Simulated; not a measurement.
The calculation used DFT PBE, scalar-relativistic, plane waves, PAW. Settings: cutoff 420 eV, Γ-centred meshes spaced at most about 0.3 Å⁻¹, and about 0.25 Å⁻¹ or finer for metals (2π included), Gaussian smearing. No spin polarisation.

These are static total energies at zero pressure.

Question: Which of these relaxed structures of Hf2PbO3 is the lowest in energy?
A.

Space group R-3m:H (No. 166). a = 5.486 Å, b = 5.486 Å, c = 15.366 Å, α = 90.00°, β = 90.00°, γ = 120.00°
| atom | site | symmetry | x | y | z |
| --- | --- | --- | --- | --- | --- |
| Hf | 6c | 3m | 0.0000 | 0.0000 | 0.7607 |
| Pb | 3a | -3m | 0.0000 | 0.0000 | 0.0000 |
| O | 9d | .2/m | 0.1667 | 0.8333 | 0.8333 |

B.

Space group P-3m1 (No. 164). a = 3.560 Å, b = 3.560 Å, c = 8.242 Å, α = 90.00°, β = 90.00°, γ = 120.00°
```csv
atom,site,symmetry,x,y,z
Hf,2d,3m.,0.3333,0.6667,0.3339
Pb,1a,-3m.,0.0000,0.0000,0.0000
O,2d,3m.,0.3333,0.6667,0.6765
O,1b,-3m.,0.0000,0.0000,0.5000
```

C.

Space group P6/mmm (No. 191). a = 5.585 Å, b = 5.585 Å, c = 3.081 Å, α = 90.00°, β = 90.00°, γ = 120.00°
```json
{"atom": "Hf", "site": "2c", "symmetry": "-6m2", "x": "0.3333", "y": "0.6667", "z": "0.0000"}
{"atom": "Pb", "site": "1a", "symmetry": "6/mmm", "x": "0.0000", "y": "0.0000", "z": "0.0000"}
{"atom": "O", "site": "3g", "symmetry": "mmm", "x": "0.5000", "y": "0.0000", "z": "0.5000"}
```

Answer: B. The next of these, C, lies 74 meV/atom higher. Counting O atoms around Hf and Pb (those within 1.25 times the shortest such distance or 1.15 times the sum of covalent radii; a plus sign parts nearer from farther groups; the shortest distance is added where it is long for a bond): B has Hf 3+3, Pb 6+2 from 3.4 Å; C has Hf 6, Pb 12 from 3.2 Å; A has Hf 3, Pb 6 from 3.0 Å. All come from invented guesses.

Spin–orbit coupling, which can matter for Hf and Pb, is left out. Cells relaxed within their symmetry can be saddle points. Some structure types and database cells were kept out of the candidates from the start, so a known form may be missing.
